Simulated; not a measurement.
## Relaxing an invented BRh structure

Level of theory: DFT PBE, scalar-relativistic, plane waves, PAW. Cutoff 420 eV, Gaussian smearing, Γ-centred meshes. Cell and atoms relax first on a coarse mesh and then on a finer one. In between, the cell is made exact in the group found at 0.06 Å. In metals the finer mesh still leaves noise of several meV/atom or more. The steps can't lower the symmetry of their start. No spin polarisation in the relaxation; trial moments died out in a coarse test.

A trial structure of BRh was built thus: random cell by space group and Wyckoff sites (P6/mmm, No. 191). Lengths were set from tabulated atomic sizes, so they are only a guess.

```yaml
crystal:
  lattice:
    - [2.26775, 0.00000, 0.00000]
    - [-1.13388, 1.96393, 0.00000]
    - [0.00000, 0.00000, 4.01658]
  atoms:
    - { symbol: B, position: [0.00000, 0.00000, 0.50000] }
    - { symbol: Rh, position: [0.00000, 0.00000, 0.00000] }
```

Energies over the elements count from the elements' standard structures at the same level, with no fitted energy shifts.

**Question.** Which structure results?

**Answer.** The symmetry stays P6/mmm (No. 191). The volume per atom grows by 43.1 %, from 8.9 to 12.8 Å³. The shortest distance goes from 2.01 Å (B–Rh) to 2.00 Å (B–Rh). The ratio c/a of the conventional cell changes by a factor of 0.83. The energy falls by about 1.3 eV/atom (the start's value is from the coarse mesh). Conventional cell: a = 2.720 Å, c = 3.997 Å. B is surrounded by 2 Rh at 2.00 Å; Rh has 2 B at 2.00 Å.

```xyz
2
Lattice="2.7198 0.0000 0.0000 -1.3599 2.3554 0.0000 0.0000 0.0000 3.9974" Properties=species:S:1:pos:R:3 pbc="T T T"
B     0.0000    0.0000    1.9987
Rh    0.0000    0.0000    0.0000
```

**Question.** How does it come out in energy, and is it a metal?

**Answer.** The formation energy is +0.90 eV/atom. The gap on the 24×24×14 mesh of the 2-atom cell is 0 eV (a metal).

The separate elements lie lower, so it is unstable against them.

The last run used Gaussian smearing of 0.10 eV. A structure relaxed within its symmetry needn't be a true minimum. In all, the 3 runs took 110 s on 1 thread of Arm Neoverse N1 (shared host).
